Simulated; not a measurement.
An input (plane waves, PAW) for ThS (antiNiAs structure) that has something wrong with it:

```yaml
crystal:
  lattice:
    - [3.842025187095, -2.886754148628e-11, 0.0]
    - [-1.921012593523, 3.327291414019, 0.0]
    - [0.0, 0.0, 7.1515626117]
  atoms:
    - { symbol: Th, position: [0.3333333333333, 0.6666666666667, 0.25] }
    - { symbol: Th, position: [0.6666666666667, 0.3333333333333, 0.75] }
    - { symbol: S, position: [0.0, 0.0, 0.0] }
    - { symbol: S, position: [0.0, 0.0, 0.5] }
basis:
  ecutwfc: 420
  ecutrho_ratio: 4
kpoints:
  mp_grid: { grid: [10, 10, 4] }
hamiltonian:
  xc: pbesol
scf:
  occupations: { method: gaussian, width: 0.05 }
  max_iter: 100
output:
  forces: true
  stress: true
magnetization:
  spin_polarized: "yes please"
```

Launched as:
```sh
dft run input.yaml --threads 4 --pin off --max-ram 4096MiB --backend cpu --events-out ev --progress --plain --runs-dir out
```

Task: What is wrong with it?

Result: A value of the wrong type. Against the sound input: magnetization.spin_polarized: "yes please" (the cap on iterations is only a precaution).

What the program printed:

```
Error: YAML parse error: error: line 25 column 19: invalid boolean (strict mode expects true/false)
  --> <input>:25:19
   |
```

The input was refused before any iteration. Cost: 0.01 s on 4 threads of Arm Neoverse V2, on a shared host, peak memory 0.06 GiB. The run before the change (PBEsol, 420 eV, 10×10×4 mesh) gave:

```tsv
run	P (GPa)	gap on the mesh (eV)	cell moment (μB)	largest force component (eV/Å)
sound	0.0	metal	–	0.000
```

This is a trial structure; measured cells of the compound in the Crystallography Open Database are in space group Fm-3m (rock salt).
